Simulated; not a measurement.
Structure relaxation of Be₃Ag

These are results of DFT PBE, scalar-relativistic, plane waves, PAW, not measurements. Cutoff 420 eV, Γ-centred k mesh, Gaussian smearing, no spin polarisation in the final step.

Be₃Ag was placed on the A15 structure type (Pm-3n, No. 223), with Ag in place of Si, Be in place of Cr, at a guessed volume.

```yaml
crystal:
  lattice:
    - [4.44242, 0.00000, 0.00000]
    - [0.00000, 4.44242, 0.00000]
    - [0.00000, 0.00000, 4.44242]
  atoms:
    - { symbol: Be, position: [0.00000, 0.50000, 0.25000] }
    - { symbol: Be, position: [0.00000, 0.50000, 0.75000] }
    - { symbol: Be, position: [0.25000, 0.00000, 0.50000] }
    - { symbol: Be, position: [0.75000, 0.00000, 0.50000] }
    - { symbol: Be, position: [0.50000, 0.75000, 0.00000] }
    - { symbol: Be, position: [0.50000, 0.25000, 0.00000] }
    - { symbol: Ag, position: [0.00000, 0.00000, 0.00000] }
    - { symbol: Ag, position: [0.50000, 0.50000, 0.50000] }
```

Cell and atoms relax at zero pressure; the relaxation can't lower the symmetry of the start.

Formation energies are uncorrected and refer to the elements' standard structures at the same level.

Problem. Describe the relaxed structure.

Solution. It keeps Pm-3n (No. 223). The result has the A15 structure. Conventional cell: a = 4.410 Å. Be is coordinated by 2 Be at 2.20 Å, 4 Ag at 2.47 Å and 8 Be at 2.70 Å; around Ag lie 12 Be at 2.47 Å.

Space group Pm-3n (No. 223). a = 4.410 Å, b = 4.410 Å, c = 4.410 Å, α = 90.00°, β = 90.00°, γ = 90.00°
| atom | site | symmetry | x | y | z |
| --- | --- | --- | --- | --- | --- |
| Be | 6c | -4m.2 | 0.0000 | 0.5000 | 0.2500 |
| Ag | 2a | m-3. | 0.0000 | 0.0000 | 0.0000 |

Problem. What are its volume, energy, density and gap?

Solution. The volume per atom is 10.72 Å³, the density is 5.22 g/cm³ and the energy over the elements is 0.24 eV/atom. The gap on the 8×8×8 mesh is 0 eV (a metal).

The final run used a 8×8×8 mesh on its 8-atom cell and 0.10 eV smearing. For metals, differences of a few meV/atom aren't resolved. A later test with randomly moved atoms lowered the energy by 85 meV/atom on a coarse mesh, so it isn't stable against such moves and is likely a saddle point held by symmetry.

Cost: 5 runs of about 10 core-minutes in all, on Arm Neoverse V1 (shared hosts).